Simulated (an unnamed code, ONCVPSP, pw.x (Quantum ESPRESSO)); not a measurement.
Equation-of-state test of one ONCV potential (gallium)

- Element: gallium
- Generator: ONCVPSP 4.0.1.1 (patched build)
- Type: optimised norm-conserving Vanderbilt (ONCV)
- Functional: PBE
- Relativity: scalar-relativistic
- Frozen core: [Ar] 3d10
- Valence charge: 3
- Reference configuration: 4s2 4p1
- Partial waves: 4s: rc 1.98 bohr, ncon 4, nbas 9, qcut 4.7 1/bohr, 2 projectors, debl 3.2 Ha; 4p: rc 2.45 bohr, ncon 5, nbas 9, qcut 3 1/bohr, 2 projectors, debl 3 Ha; d scattering state at 0.1 Ha: rc 2.45 bohr, ncon 4, nbas 7, qcut 3.3 1/bohr, 1 projector
- Local potential: polynomial inside 1.45 bohr (lpopt 2, dvloc0 1 Ha)
- Core correction: none

Crystal test: bcc Ga in pw.x 7.5, no spin, 14³ k-points, Fermi–Dirac smearing 0.01 Ry, cutoffs 45/180 Ry. The reference is all-electron LAPW (unnamed code) with the same functional, mesh and smearing; V0 and B0 come from Birch–Murnaghan fits to the pressures at five volumes. Errors are pseudo minus all-electron; Δ is the rms difference of the E(V) curves that follow from these fits, minima aligned, over ±6 % about the mean V0. Mesh and smearing are coarse, so the numbers serve the comparison and aren't converged zero-temperature values; the lattice is a test structure that the element need not adopt.

```csv
V (Å³/atom),P all-electron (GPa),P pseudo (GPa)
18.452,2.00,1.27
18.937,0.61,-0.13
19.423,-0.57,-1.32
19.909,-1.57,-2.33
20.394,-2.44,-3.20
```

All-electron: a0 = 3.373 Å (V0 = 19.18 Å³/atom), B0 = 46.6 GPa.

Pseudopotential: mean pressure error (GPa): -0.75; a0 (Å): 3.355; a0 error (%): -0.51; B0 error (%): +9.2; Δ (meV/atom): 3.1. This is a poor potential for the solid.

Question: At the middle volume, how do free energy and pressure move when the wave cutoff is lowered (ecutrho kept at four times it)?

Answer:

```tsv
cutoff (Ry)	shift of F (meV/atom)	shift of P (GPa)
20	+19.2	+0.24
27	+9.0	+0.21
36	+5.2	+0.26
```

The run at the middle volume (104 k-points, 4 iterations) took about 7.7 s on one core of a shared host (Neoverse-N1, 64 threads, 124 GiB, load 55).
